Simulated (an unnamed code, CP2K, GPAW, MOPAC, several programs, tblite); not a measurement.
What each method gives for BaO (CsCl type)

BaO, CsCl type, relaxed with r2SCAN in the unnamed code, was computed with several methods. It is cubic, Pm-3m (No. 221); a = 3.319 Å in the conventional setting, 18.28 Å³ an atom. Around Ba lie 8 O at 2.87 Å; around O lie 8 Ba at 2.87 Å. Computed, not measured; no magnetism was allowed, and whether the structure is a known phase isn't checked.

```xyz
2
Lattice="3.3189 0.0000 0.0000 0.0000 3.3189 0.0000 0.0000 0.0000 3.3189" Properties=species:S:1:pos:R:3 pbc="T T T"
Ba    0.0000    0.0000    0.0000
O     1.6595    1.6595    1.6595
```

Gaps and times are for a single point on this cell; volume and bulk modulus come from each method's own relaxation or energy curve at fixed shape. Times are rough, from shared hosts (Arm Neoverse V1), and each method has its own mesh and cell size. A dagger marks a closed or tiny gap in a crystal that DFT finds insulating: a failure of the method or a wrong SCF state. PM6 (MOPAC): levels, charges or heat of formation failed a check of plausibility, so no values are given. The energy curve of PM7 (MOPAC) is jagged, so its SCF state, and with it the gap, is in doubt. PM6 (MOPAC), PM7 (MOPAC), GFN2-xTB (tblite) treat a cluster of cells at its zone centre, which samples few k points: where these miss a band edge, the gap comes out too large for that reason alone. Gaps from k meshes are read at a limited set of points (mesh, symmetry points, PBE's band edges), so each method's own least gap may be somewhat smaller. xTB and the PM methods were fitted mostly to molecules, and can miss a solid's gap by electronvolts. Minimal bases can be far off for gaps. GLLB-SC's gap includes the derivative discontinuity. d marks a direct gap, i an indirect one (no mark: not told apart), a dash a value that wasn't computed or didn't pass its checks.

| method | kind | gap (eV) | own volume (Å³/atom) | bulk modulus (GPa) | atoms computed | processor time |
| --- | --- | --- | --- | --- | --- | --- |
| light PBE (260 eV and a coarse mesh) | light plane-wave | 1.91 d | – | – | 2 | 0.65 s |
| PM7 (MOPAC) | semi-empirical | 0.00† | – | – | 54 | |
| PBE | semilocal | 1.86 d | 18.62 | 76 | 2 | 1.7 s |
| r2SCAN | semilocal | 2.27 d | 18.28 | 87 | 2 | 4.2 s |
| GFN2-xTB (tblite) | tight binding | 0.00† | – | – | 54 | |
| PBE/SZV (CP2K) | small basis | 1.29 d | – | – | 2 | |
| GLLB-SC (GPAW) | model potential | 4.58 | – | – | 2 | |
| PBE/DZVP (CP2K) | small basis | 1.49 d | 19.58 | 67 | 2 | |
| PM6 (MOPAC) | semi-empirical | – | – | – | 54 | |
| PBE/single zeta (GPAW) | small basis | 1.37 i | – | – | 2 | |

Against r2SCAN (2.27 eV) and with closed or daggered gaps left aside, the nearest gap at the points sampled is that of light PBE (260 eV and a coarse mesh) (-0.36 eV) and the farthest that of GLLB-SC (GPAW) (+2.31 eV). r2SCAN is only a yardstick of convenience: semilocal gaps usually lie below measured ones, which GLLB-SC and hybrids aim to mend.

Volumes against r2SCAN's: PBE +1.9 %, PBE/DZVP (CP2K) +7.1 %.

Runs without a result: GFN1-xTB (tblite) (single point).

Spin-orbit coupling is left out.
